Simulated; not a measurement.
Input

```yaml
crystal:
  lattice:
    - [0.0, 3.3967937365, 3.3967937365]
    - [3.3967937365, 0.0, 3.3967937365]
    - [3.3967937365, 3.3967937365, 0.0]
  atoms:
    - { symbol: Rb, position: [0.0, 0.0, 0.0] }
hamiltonian:
  xc: lda
  pseudopotentials:
    kind: paw
    paw:
      Rb: "pseudopotentials/Rb.paw"
basis:
  ecutwfc: 420
  fft_grid_basis: typed
kpoints:
  mp_grid: { grid: [13, 13, 13], shift: [0, 0, 0] }
magnetization:
  spin_polarized: false
scf:
  occupations: { method: fermi_dirac, width: 0.1 }
```

and its output:

```
Warning: the record states the generating functional pbe (its physics header spells it `PBE`), which answers neither for hamiltonian.xc's functional nor for the lda family's — results may be inconsistent (PPs are generated against a specific XC)
Engine: dft, aarch64-unknown-linux-gnu
Pseudopotentials: kind: paw
Pseudopotential: Rb, paw, valence charge 9, recommended cutoff 420 eV (normal) 
Functional definition: SPW92
  exchange = slater_x
  correlation = pw_c
Crystal: 1 atoms, lattice volume = 78.386 Å³
Basis set: ecut = 420 eV, 1471 PW (Γ)
Bands: 9, of which v1, the nominal top of the filled ones, is band 5 counted from 1 (4 counted from 0)
Symmetry: 48 space group operations
Space group: Fm-3m (ITA 225), of the structure as read, at distance tolerance 4.3e-5 Å
k-points: 84 of 2197
Non-local potential: Rb, projectors of the file, l = 0: 3, l = 1: 2, l = 2: 2
PAW form: soft (Blöchl's): semilocal exchange-correlation on the pseudo side does not see the compensation charge
PAW frozen core: Rb, regenerated for the run's functional, and the local potential with it (the file was generated under x = pbe(κ = 0.804, μ = 0.2195149727645171), c = pbe(β = 0.06672455060314922))
PAW one-centre angular grid: Rb, 110 points (default); XC on 64 Gauss nodes
Initial density: superposition of atomic densities (neutral atoms: chi_scale 0, normalization atom), corrected by the library's trained network
Initial wavefunctions: pseudopotential atomic-orbital guess
Functional: x = slater, c = lda
SCF iter   1: F=—  HF=-3170.771689 eV  |F-HF|=—  |Δ(HF+E_count)|=         —  Δρ=2.75e-3  dr2=2.45e-3  ethr=1.77e-3  ⟨swp⟩=6.9  Hψ=6351  notcnv=0
SCF iter   2: F=—  HF=-3170.771499 eV  |F-HF|=—  |Δ(HF+E_count)|=   1.89e-4  Δρ=1.42e-3  dr2=7.40e-4  ethr=2.72e-5  ⟨swp⟩=2.0  Hψ=1636  notcnv=0
SCF iter   3: F=—  HF=-3170.771494 eV  |F-HF|=—  |Δ(HF+E_count)|=   5.06e-6  Δρ=1.90e-4  dr2=4.83e-5  ethr=8.22e-6  ⟨swp⟩=2.3  Hψ=1179  notcnv=0
SCF iter   4: F=—  HF=-3170.771514 eV  |F-HF|=—  |Δ(HF+E_count)|=   1.96e-5  Δρ=1.21e-4  dr2=1.36e-5  ethr=5.37e-7  ⟨swp⟩=2.6  Hψ=1148  notcnv=0
SCF iter   5: F=—  HF=-3170.771514 eV  |F-HF|=—  |Δ(HF+E_count)|=   5.82e-7  Δρ=5.18e-5  dr2=3.37e-6  ethr=1.51e-7  ⟨swp⟩=1.4  Hψ=872  notcnv=0
SCF iter   6: F=-3170.771514 eV  HF=-3170.771514 eV  |F-HF|=2.07e-8  |Δ(HF+E_count)|=   1.63e-7  Δρ=6.60e-6  dr2=5.78e-8  ethr=1.11e-9  ⟨swp⟩=1.9  Hψ=2243  notcnv=0
SCF 1 converged in 6 iterations: F = -3170.771514 eV  dr2 = 5.78e-8
SCF converged after 6 iterations
Free energy (F): -3170.771514 eV
Harris-Foulkes:  -3170.771514 eV  (|F-HF|=2.07e-8)
Internal energy: -3170.742070 eV  (E = F + TS)
E sigma→0 (E₀):  -3170.756792 eV
Entropy (-TS):   -0.029444 eV (-29.444 meV/atom)
Fermi energy:    2.377142 eV
--- Per-component energies (eV) ---
  E_band       = -114.176902
  E_kinetic    = 191.174046
  E_local      = -681.815227  (includes V_loc(G=0)·N_el)
  E_nonlocal   = 178.048507
  E_hartree    = 186.385703
  E_xc         = -127.561357
  E_vxc        = -134.419790  (∫ρ·V_xc dr)
  E_paw        = -2523.664179  (= ΣΔE_a)
  E_vpaw       = -39.931510  (= ΣTr[D̂ρ^β])
  E_aug_tail   = -0.000002  (compensation charges beyond the density's cutoff)
  E_ewald      = -393.580820
  E_core_change = 0.271259  (= ΣΔE_core)
  E_smearing   = -0.029444  (= −TS)
  E_closure    = -0.000000  (closes the sum)
  Σ components = -3170.771514   (vs F -3170.771514, Δ=0.00e0)
```

The run behind this took 1.4 s on 2 threads of Arm Neoverse V2. The host was shared with other jobs. The program was a development build.
